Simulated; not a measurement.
What strain does to SrTe (rocksalt)

SrTe (rocksalt), relaxed with r2SCAN in a PAW code. It is cubic, Fm-3m (No. 225); conventional cell a = 6.706 Å, 37.69 Å³ an atom. Sr is surrounded by 6 Te at 3.35 Å; Te is surrounded by 6 Sr at 3.35 Å.

The axes x, y and z are those of this cell:
```xyz
2
Lattice="0.0000 3.3528 3.3528 3.3528 0.0000 3.3528 3.3528 3.3528 0.0000" Properties=species:S:1:pos:R:3 pbc="T T T"
Sr    0.0000    0.0000    0.0000
Te    3.3528    3.3528    3.3528
```

Unstrained: With PBE the valence top lies at Γ and the conduction bottom at X, 1.769 eV higher; the smallest vertical gap, at X, is 2.491 eV. With r2SCAN the valence top lies at Γ and the conduction bottom at X, 2.170 eV higher; the smallest vertical gap, at X, is 2.908 eV. With HSE06 the valence top lies at Γ and the conduction bottom at X, 2.492 eV higher; the smallest vertical gap, at X, is 3.295 eV. Meshes: PBE 6×6×6, r2SCAN 6×6×6, HSE06 4×4×4. Strains are changes of length per length. After each strain the atoms were relaxed again with r2SCAN within the symmetry that the strain leaves, so tilts or polar shifts that break it weren't tested; points keep the names that they have in the unstrained zone. (Simulation; spin polarisation is off.)

Changes of the least gap in eV (an overlap counts as a negative gap):
```csv
strain,volume change (%),space group,PBE,r2SCAN,HSE06,"energy rise, r2SCAN (meV/atom)"
"epitaxial -5.41 % in the xy plane, free normal strain +1.45 %",-9.2,I4/mmm,-0.310,-0.315,-0.320,77.9
uniaxial -2.7 % along [111],-2.7,R-3m,-0.156,-0.160,-0.166,5.0
"biaxial -4.13 % in x and y, z held",-8.1,I4/mmm,-0.254,-0.257,-0.264,44.3
```

Epitaxial -5.41 % in the xy plane, free normal strain +1.45 %. HSE06: the gap goes from 2.492 to 2.172 eV (-0.320 eV); with r2SCAN the top three valence levels at Γ, degenerate before, become 2+1 from the top over 134 meV. Stress change with r2SCAN, compression positive: xx +7.06, yy +7.06, zz +0.04 GPa.

Uniaxial -2.7 % along [111], other directions held. HSE06: the gap goes from 2.492 to 2.326 eV (-0.166 eV); with r2SCAN the top three valence levels at Γ, degenerate before, become 1+2 from the top over 132 meV. Stress change with r2SCAN, compression positive: xx +1.01, yy +1.01, zz +1.01, xy +0.28, xz +0.28, yz +0.28 GPa.

Biaxial -4.13 % in x and y, z held. HSE06: the gap goes from 2.492 to 2.228 eV (-0.264 eV); with r2SCAN the top three valence levels at Γ, degenerate before, become 2+1 from the top over 75 meV. Stress change with r2SCAN, compression positive: xx +5.11, yy +5.11, zz +0.96 GPa.

Spin-orbit coupling is left out, which matters wherever the heavy atoms make up the band edges.

The meshes of the hybrids are coarse, so their gaps aren't converged to the digits shown.

The splittings at Γ are without spin-orbit coupling, which regroups them where it is of like size or larger.

Wall times with 2 atoms in the input: PBE single point (4 runs), 0.8 to 1.1 s each; r2SCAN single point (4 runs), 1.7 to 2.9 s each; HSE06 single point (4 runs), 13 to 28 s each. They ran on 2 to 4 threads of Arm Neoverse V1 or Arm Neoverse V2. Launch command of the longest: `dft run input.yaml --threads 2 --pin off --max-ram 2211MiB --backend cpu --events-out ev --progress --plain --runs-dir out`. Each time covers all that its run computed. The hosts were shared, so the times are rough. The program was a development build.
